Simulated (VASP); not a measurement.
Runs of VASP 6.6.1 on BeC2. Symmetry: I4/mmm, No. 139, tetragonal system. Conventional cell: a = 3.898 Å, b = 3.898 Å, c = 4.622 Å, α = 90.00°, β = 90.00°, γ = 90.00°. Around Be (site symmetry 4/mmm) lie 2 C at 1.69 Å. Around C (site symmetry 4mm) lie 1 C at 1.25 Å. The cell comes from a database or a generator and needn't be the stable form of this composition.

| task | cell | cutoff (eV) | smearing | target pressure | gap on the mesh (eV) | pressure (GPa) | largest force (eV/Å) |
| --- | --- | --- | --- | --- | --- | --- | --- |
| relaxation of cell and atoms | relaxed to 14 GPa | 600 | gaussian 0.01 eV | 14 GPa | 0.77 | 14.0 | - |
| single point | cell and atoms relaxed tightly for response | 520 | gaussian 0.01 eV | - | 2.89 | 0.1 | 0.11 |
| single point | I4/mmm, 8.33 Å³/atom | 520 | gaussian 0.1 eV | - | 1.31 | 85.1 | 43.52 |
| single point | I4/mmm, 8.54 Å³/atom | 520 | gaussian 0.01 eV | - | (a) | (b) | 0.12 |
| relaxation of cell and atoms | relaxed from: cell and atoms relaxed tightly for response | 600 | gaussian 0.01 eV | - | 2.89 | 0.0 | - |

Alike in all rows: level PBE; potentials or basis VASP PAW PBE potentials, release 64 (Be, C); no spin polarisation; k mesh 8 × 8 × 8.

Problem. Estimate the missing entries.

Solution. (a) 0.78; (b) 14.2.

Caveats: the standard files for N, O and F lose accuracy on very short bonds; the cell is relaxed towards a set pressure, so the enthalpy falls and the energy may rise (some runs); the volume moved by over 15 % at a fixed basis, so the end points are rough (some runs); the pressure on the cell as given is tens of GPa (some runs); forces of over 1 eV/Å show positions far from the minimum, so gaps and moduli don't describe the material at rest (some runs).

A k mesh can miss the band edges.

Wall time of the runs with 3 atoms in the input: PBE single point (3 runs), 8.9 to 11 s each; PBE cell relaxation (2 runs), 1.8 to 2.2 min each. They ran on one MPI rank of Intel Xeon 6975P-C (Granite Rapids). Launch command: `mpirun -np 1 vasp_std > vasp.out`. This isn't a like-for-like benchmark. The hosts were shared, so the times are rough.
